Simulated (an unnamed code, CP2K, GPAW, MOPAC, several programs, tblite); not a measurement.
# BeGeSb2 (ordering on wurtzite) from semi-empirical methods to plane-wave DFT

An ordered 4-atom cell of BeGeSb2 on the wurtzite lattice (P3m1), relaxed with r2SCAN in the unnamed code, was computed with several methods. The symmetry is P3m1 (No. 156, trigonal); a = 4.140 Å, c = 6.860 Å in the conventional setting, 25.46 Å³ an atom. Be is surrounded by 4 Sb at 2.44–2.53 Å; Ge is surrounded by 4 Sb at 2.63–2.67 Å; Sb is surrounded by 1 Be at 2.53 Å and 3 Ge at 2.67 Å; Sb is surrounded by 3 Be at 2.44 Å and 1 Ge at 2.63 Å. (Calculated; spin-unpolarised; the phase may be known or hypothetical.)

```xyz
4
Lattice="4.1403 0.0000 0.0000 -2.0701 3.5856 0.0000 0.0000 0.0000 6.8600" Properties=species:S:1:pos:R:3 pbc="T T T"
Be    0.0000    2.3904   -0.1540
Ge    2.0701    1.1952    3.5777
Sb    0.0000    2.3904    2.3776
Sb    2.0701    1.1952    6.2037
```

Gaps and times are for a single point on this cell; volume and bulk modulus come from each method's own relaxation or energy curve at fixed shape, which is too stiff where a cell has free coordinates or axes. Times are rough, from shared hosts (Arm Neoverse V1), and each method has its own mesh and cell size. A double dagger marks a value from a curve with shape and coordinates held. PM7 (MOPAC): levels, charges or heat of formation failed a check of plausibility, so no values are given. PM6 (MOPAC), PM7 (MOPAC), GFN1-xTB (tblite) treat a cluster of cells at its zone centre, which samples few k points: where these miss a band edge, the gap comes out too large for that reason alone. Gaps from k meshes are read at a limited set of points (mesh, symmetry points, PBE's band edges), so each method's own least gap may be somewhat smaller. xTB and the PM methods were fitted mostly to molecules, and can miss a solid's gap by electronvolts. Minimal bases can be far off for gaps. d marks a direct gap, i an indirect one (no mark: not told apart), a dash a value that wasn't computed or didn't pass its checks.

```csv
method,kind,gap (eV),own volume (Å³/atom),bulk modulus (GPa),atoms computed,processor time
light PBE (260 eV and a coarse mesh),light plane-wave,overlap 0.50,–,–,4,3.4 s
GFN1-xTB (tblite),tight binding,0,24.49‡,73‡,72,–
PBE/SZV (CP2K),small basis,0,–,–,4,–
PM7 (MOPAC),semi-empirical,–,–,–,72,–
PM6 (MOPAC),semi-empirical,3.95,–,–,72,–
PBE/DZVP (CP2K),small basis,overlap 0.45,–,–,4,–
PBE/single zeta (GPAW),small basis,overlap 0.42,–,–,4,–
PBE,semilocal,overlap 0.49,25.96,53‡,4,23 s
r2SCAN,semilocal,overlap 0.37,25.46,58‡,4,60 s
```

Volumes against r2SCAN's: PBE +1.9 %.

Runs without a result: GFN2-xTB (tblite) (single point).

With PBE and r2SCAN the bands overlap or touch, or nearly. Semilocal functionals can close a real gap, so this doesn't show a metal; small gaps of other methods may in turn close between the points read or with spin-orbit coupling, and the solid may be a semimetal.

Spin-orbit coupling is left out, which matters wherever the heavy atoms make up the band edges.
